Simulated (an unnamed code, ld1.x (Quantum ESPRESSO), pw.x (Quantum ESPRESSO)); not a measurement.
**Br (Z = 35): does the TM potential hold in the solid?**

ld1.x (Quantum ESPRESSO) 7.5 input, shortened:

```
&input
   title='Br', zed=35., rel=1, dft='PW', iswitch=3,
   config='[Ar] 3d10 4s2 4p3 4d-2'
 /
 &inputp
   pseudotype=2, tm=.true., lloc=-2, rcloc=1.25,
   nlcc=.true., new_core_ps=.true., rcore=1.35
 /
3
4S  1  0   2.00   0.00  1.35  1.35  0.0
4P  2  1   3.00   0.00  1.82  1.82  0.0
4D  3  2  -2.00  -0.10  1.55  1.55  0.0
 &test
   configts(1)='4s2 4p3'
 /
```

Atomic tests: cutoffs needed: 45 Ry and 80 Ry (the cutoffs (Ry, on a coarse ladder) from which the occupation-weighted sum of valence levels, in a spherical-Bessel basis at the reference potential, stays within 10 and 1 mRy of its value at 400 Ry); ghost test: no extra level below or beside the all-electron valence levels (s, p, d, f tested) (spherical-Bessel basis up to 400 Ry, 20 bohr box); largest excitation error: +24 meV (all-electron minus pseudo) for 4s2 4p5.3, out of 7 test configurations.

Crystal test: fcc Br in pw.x 7.5, no spin, 13³ k-points, Fermi–Dirac smearing 0.01 Ry, cutoffs 100/400 Ry. The lattice is a test structure that the element need not adopt, and mesh and smearing are coarse.

pw.x input:

```
&control
  calculation='scf', prefix='x', pseudo_dir='./', outdir='./tmp', tstress=.true., disk_io='none'
/
&system
  ibrav=0, nat=1, ntyp=1, ecutwfc=100, ecutrho=400, nbnd=11,
  occupations='smearing', smearing='fd', degauss=0.01
/
&electrons
  conv_thr=1e-09, mixing_beta=0.4, electron_maxstep=70
/
ATOMIC_SPECIES
Br 1.0 Br.UPF
CELL_PARAMETERS angstrom
  0.00000000 2.25949894 2.25949894
  2.25949894 0.00000000 2.25949894
  2.25949894 2.25949894 0.00000000
ATOMIC_POSITIONS crystal
Br 0.0000 0.0000 0.0000
K_POINTS automatic
13 13 13 0 0 0
```

```bash
pw.x < Br.scf.in > Br.scf.out
```

Task: How does the run end?

Result: It converges; the pressure is -0.68 GPa against -0.01 GPa from all-electron LAPW.  The log shows:

```
     number of electrons       =         7.00
     number of Kohn-Sham states=           11
     kinetic-energy cutoff     =     100.0000  Ry
     charge density cutoff     =     400.0000  Ry
     scf convergence threshold =      1.0E-09
     Exchange-correlation= PW
     number of k points=    84  Fermi-Dirac smearing, width (Ry)=  0.0100
     iteration #  1     ecut=   100.00 Ry     beta= 0.40
     total energy              =     -35.59186570 Ry
     estimated scf accuracy    <       0.49159451 Ry
     iteration #  2     ecut=   100.00 Ry     beta= 0.40
     total energy              =     -35.57543913 Ry
     estimated scf accuracy    <       0.07217951 Ry
     iteration #  3     ecut=   100.00 Ry     beta= 0.40
     total energy              =     -35.58861992 Ry
     estimated scf accuracy    <       0.00004504 Ry
     iteration #  4     ecut=   100.00 Ry     beta= 0.40
     total energy              =     -35.58866303 Ry
     estimated scf accuracy    <       0.00000911 Ry
     iteration #  5     ecut=   100.00 Ry     beta= 0.40
     total energy              =     -35.58866319 Ry
     estimated scf accuracy    <       0.00000030 Ry
     iteration #  6     ecut=   100.00 Ry     beta= 0.40
     total energy              =     -35.58866326 Ry
     estimated scf accuracy    <       0.00000002 Ry
     iteration #  7     ecut=   100.00 Ry     beta= 0.40
     the Fermi energy is     5.5558 ev
!    total energy              =     -35.58866326 Ry
     estimated scf accuracy    <          1.2E-10 Ry
     smearing contrib. (-TS)   =      -0.00589547 Ry
     The total energy is F=E-TS. E is the sum of the following terms:
     one-electron contribution =       3.15484105 Ry
     hartree contribution      =       2.06783708 Ry
     xc contribution           =     -14.49783859 Ry
     ewald contribution        =     -26.30760732 Ry
     convergence has been achieved in   7 iterations
          total   stress  (Ry/bohr**3)                   (kbar)     P=       -6.80
     Message from routine punch:
     Nothing written, as per user request (disk_io='none')
```

Run time: one of the runs behind this took 1.7 s on one thread of Arm Neoverse V1. The machine was shared with other jobs, which can slow a run.
